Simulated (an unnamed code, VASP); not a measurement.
# Cross-check of Co (free-standing square Co monolayer, spacing 2.375 A) between VASP and the unnamed code, part 2 of 2

Wanted: the spread between two codes on one cell, functional and k mesh. The cell is taken from a series of runs on this material, whose earlier steps may have relaxed, scaled, displaced or heated it; both programs get it as it stands.

VASP 6.6.1 and the unnamed code.

So far: Starting point; VASP: single point, PBE, pair 1; the unnamed code: single point, PBE, pair 1; Differences; the unnamed code: single point, PBE, pair 2; VASP: single point, PBE, pair 2.

## Step 6: VASP: single point, PBE, pair 2 (continued)

Level of this step: PBE, no spin polarisation; plane waves and PAW (Co) (VASP).

Numbers of over 12 decimals in the logs are rounded to 6 here.

OUTCAR, selected parts (step 6):

```text
  Total       -0.7705218     -0.7705218     -0.0067231      0.0000000      0.0000000      0.0000000
  in kB      -17.9688786    -17.9688786     -0.1567858      0.0000000      0.0000000      0.0000000
  external PRESSURE =     -12.0315143 kB  Pullay stress =       0.0000000 kB

 POSITION                                       TOTAL-FORCE (eV/Angst)
 -----------------------------------------------------------------------------------
      0.00000      0.00000      7.00000         0.000000      0.000000      0.000000
 -----------------------------------------------------------------------------------
    total drift:                                0.000000      0.000000      0.000000

  FREE ENERGIE OF THE ION-ELECTRON SYSTEM (eV)
  ---------------------------------------------------
  free  energy   TOTEN  =        -4.9860579540 eV

  energy  without entropy=       -4.9531360621  energy(sigma->0) =       -4.96959701

[... 1 part as in an earlier step ...]

[... 2 further parts left out ...]
[key lines of the parts left out:]
E-fermi :  -2.8236
```

## Step 7: Differences

What differs besides the data sets and the points named for the pairs above, as far as they apply: the data sets hold 17 valence electrons in the unnamed code (on its PAW soft_1 files) and 9 in VASP. Total energies have different zeros and are not compared.

Both answers:

| quantity | unnamed code | VASP | difference |
| --- | --- | --- | --- |
| pressure (GPa) | -1.13 | -1.20 | +0.08 |

Where the cell holds vacuum, a pressure given here is an average over it and none of the material.

## Step 8: unnamed code: single point, PBE, pair 3

With cell and atoms fixed, the geometry can't cause a difference; cores, projectors, grids and the points listed under the comparison can.

The cell is taken from a series of runs on this material, whose earlier steps may have relaxed, scaled, displaced or heated it; both programs get it as it stands.

The input, input.yaml:

```yaml
crystal:
  lattice:
    - [2.30264793, 0.0, 0.0]
    - [0.0, 2.30264793, 0.0]
    - [0.0, 0.0, 14.0]
  atoms:
    - { symbol: Co, position: [0.0, 0.0, 0.5] }
kpoints:
  mp_grid: { grid: [24, 24, 1] }
hamiltonian:
  xc: pbe
  pseudopotentials: { kind: paw, paw: { folder: soft_1 } }
scf:
  occupations: { method: fermi_dirac, width: 0.05 }
  max_iter: 120
  convergence: { dr2_threshold: 1.0e-08 }
basis:
  ecutwfc: 420.0
output:
  stress: true
```

Launch:

```
$ dft run input.yaml --threads 1 --pin off --max-ram 2560MiB --backend cpu --events-out ev --progress --plain --runs-dir out
```

The log of the run:

```text
[...]
Crystal: 1 atoms, lattice volume = 74.231 Å³
Basis set: ecut = 420 eV, 1459 PW (Γ)
Bands: 13, of which v1, the nominal top of the filled ones, is band 9 counted from 1 (8 counted from 0)
Symmetry: 16 space group operations
[...]
k-points: 91 of 576
[...]
SCF iter   1: F=—  HF=-5124.450345 eV  |F-HF|=—  |Δ(HF+E_count)|=         —  Δρ=6.67e-2  dr2=2.77e0  ethr=3.10e-3  ⟨swp⟩=6.1  Hψ=7131  notcnv=0
[...]
SCF iter  10: F=-5123.973485 eV  HF=-5123.973485 eV  |F-HF|=2.08e-9  |Δ(HF+E_count)|=   1.23e-8  Δρ=2.86e-6  dr2=3.28e-9  ethr=5.88e-11  ⟨swp⟩=4.0  Hψ=5032  notcnv=0
SCF 1 converged in 10 iterations: F = -5123.973485 eV  dr2 = 3.28e-9
[...]
SCF converged after 10 iterations
Free energy (F): -5123.973485 eV
[...]
Internal energy: -5123.935260 eV  (E = F + TS)
E sigma→0 (E₀):  -5123.954373 eV
Entropy (-TS):   -0.038225 eV (-38.225 meV/atom)
Fermi energy:    -1.740742 eV
[...]
--- Stress (GPa, compression-positive) ---
       -4.402701       0.000000       0.000000
        0.000000      -4.402701       0.000000
        0.000000       0.000000      -0.000651
  P = ⅓ Tr σ = -2.9354 GPa (-29.354 kbar)
```

Run time: 5.3 s. Hardware: 1 thread of Arm Neoverse V1, shared host; peak memory 0.34 GiB.

## Step 9: VASP: single point, PBE, pair 3

The same cell, functional, mesh and smearing now go to VASP, with its own data sets.

The input, INCAR:

```
SYSTEM = Co
PREC = Accurate
ENCUT = 600
EDIFF = 1E-06
NELM = 120
ISMEAR = -1
SIGMA = 0.05
LREAL = .FALSE.
ALGO = Normal
GGA = PE
NBANDS = 10
LASPH = .TRUE.
LORBIT = 11
LWAVE = .FALSE.
LCHARG = .FALSE.
ISIF = 2
GGA_COMPAT = .FALSE.
```

The input, POSCAR:

```
Co
1.0
    2.3026479300      0.0000000000      0.0000000000
    0.0000000000      2.3026479300      0.0000000000
    0.0000000000      0.0000000000     14.0000000000
Co
1
Direct
    0.0000000000      0.0000000000      0.5000000000
```

The input, KPOINTS:

```
Automatic mesh
0
Gamma
24 24 1
0 0 0
```

PAW data sets: Co (PBE family, release 64).

Launch:

```
$ mpirun -np 1 vasp_std
```

The log of the run:

```text
[... set-up lines as in an earlier step ...]
 entering main loop
       N       E                     dE             d eps       ncg     rms          rms(c)
DAV:   1     0.395669794675E+02    0.39567E+02   -0.34811E+03  1820   0.738E+02
DAV:   2    -0.458953692332E+01   -0.44157E+02   -0.41325E+02  1966   0.150E+02
DAV:   3    -0.557029972031E+01   -0.98076E+00   -0.97598E+00  2044   0.291E+01
DAV:   4    -0.558347891335E+01   -0.13179E-01   -0.13177E-01  2296   0.363E+00
[...]
DAV:  17    -0.487495655008E+01   -0.42321E-04   -0.52549E-06  1926   0.869E-03    0.129E-03
DAV:  18    -0.487496368653E+01   -0.71364E-05   -0.57966E-07  1860   0.258E-03    0.347E-04
DAV:  19    -0.487496457229E+01   -0.88576E-06   -0.32208E-08  1990   0.661E-04
   1 F= -.48749646E+01 E0= -.48556774E+01  d E =-.385744E-01
```

OUTCAR, selected parts (step 9):

```text
  Total       -2.0437815     -2.0437815     -0.0063176      0.0000000      0.0000000      0.0000000
  in kB      -44.1125273    -44.1125273     -0.1363570      0.0000000      0.0000000      0.0000000
  external PRESSURE =     -29.4538038 kB  Pullay stress =       0.0000000 kB

  FREE ENERGIE OF THE ION-ELECTRON SYSTEM (eV)
  ---------------------------------------------------
  free  energy   TOTEN  =        -4.8749645723 eV

  energy  without entropy=       -4.8363901878  energy(sigma->0) =       -4.85567738

[... 2 parts as in an earlier step ...]

[... 2 further parts left out ...]
[key lines of the parts left out:]
E-fermi :  -2.9650
```

## Step 10: Comparison

What differs besides the data sets and the points named for the pairs above, as far as they apply: the data sets hold 17 valence electrons in the unnamed code (on its PAW soft_1 files) and 9 in VASP. Total energies have different zeros and are not compared.

Both answers:

| quantity | unnamed code | VASP | difference |
| --- | --- | --- | --- |
| pressure (GPa) | -2.94 | -2.95 | +0.01 |

Where the cell holds vacuum, a pressure given here is an average over it and none of the material.

## Step 11: What came out

* difference in pressure (single point, PBE, pair 1): 0.22 GPa
* difference in pressure (single point, PBE, pair 2): 0.078 GPa
* difference in pressure (single point, PBE, pair 3): 0.010 GPa

What this shows: The difference in pressure is 0.22 GPa (single point, PBE, pair 1), within the 1 GPa picked in this series as the mark of a large difference. The data sets hold unlike numbers of valence electrons (17 in the unnamed code and 9 in VASP), so part of the differences may come from the potentials. 5 further pairs of this series are not shown here. How closely two codes agree says nothing of how well the functional describes the real material.

[Lines on the potential files, build, host, timing and source positions are cut from VASP's logs without a mark.]

[Logs are printed without paths, hosts, clocks, repeated set-up lines and the standing remarks that a program may print on its own settings, such as how far it seeks lower states.]

[Hosts, paths, dates, database ids (printed as entryN), source tags and the programs' standing remarks are cut or masked in the printed files.]

[VASP runs that did not converge can be left out without a line of their own.]
